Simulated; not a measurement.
Here is an unrelaxed guess for In2GeS.

```
In Ge S
1.0
     4.48309    0.00000    0.00000
    -2.24155    3.88247    0.00000
     0.00000    0.00000    5.30600
In Ge S
2 1 1
Direct
  0.33333 0.66667 0.00000
  0.66667 0.33333 0.00000
  0.00000 0.00000 0.50000
  0.00000 0.00000 0.00000
```

Level of theory: DFT PBE, scalar-relativistic, plane waves, PAW. Plane waves to 420 eV, a k mesh through Γ of 6×6×4 on the computed 4-atom cell and Gaussian smearing (0.10 eV); no spin polarisation.

Formation energies are uncorrected and refer to the elements' standard structures at the same level.

Task: Estimate its pressure, forces and energy as it stands.

Result: The pressure is 22.5 GPa (the mean over three directions, positive in compression), the largest force is 0.00 eV/Å (symmetry fixes the atoms), and the energy is +1.21 eV/atom against the elements. The shortest distance is 2.59 Å.

Task: How much does it gain on relaxing, and where does it end?

Result: Relaxing gains about 0.84 eV/atom (the start's value is from the coarse mesh, so the gain is rough) in 20 ionic steps and ends at +0.37 eV/atom on the finer mesh. The symmetry stays P6/mmm (No. 191). The volume per atom grows by 37.9 %, from 23.1 to 31.8 Å³. The shortest distance goes from 2.59 Å (In–S and In–In) to 2.43 Å (Ge–S). The ratio c/a of the conventional cell changes by a factor of 0.74. Conventional cell: a = 5.505 Å, c = 4.852 Å. In has 3 S at 3.18 Å and 3 In at 3.18 Å; Ge has 2 S at 2.43 Å; S has 2 Ge at 2.43 Å and 6 In at 3.18 Å.

The last run used a 12×12×10 mesh (in the run's order of axes) for its 4-atom cell and Gaussian smearing of 0.10 eV. The reference form of S is held partly by dispersion forces, which this level lacks. The relaxation can't lower the symmetry of the start. A structure relaxed within its symmetry needn't be a true minimum. Another cell of In2GeS relaxed alike, in P4/mmm, lies 0.51 eV/atom lower, so this cell isn't the stable form at this level.

Wall times with 4 atoms in the input, where recorded: PBE single point, 3.8 s; PBE cell relaxation (3 runs), 64 s to 1.9 min each. They ran on one thread of Arm Neoverse V2. Launch command: `dft run input.yaml --threads 1 --pin off --max-ram 2560MiB --backend cpu --events-out ev --progress --plain --runs-dir out`. The times give a sense of scale, and aren't a controlled comparison. The hosts were shared, and the program was a development build.
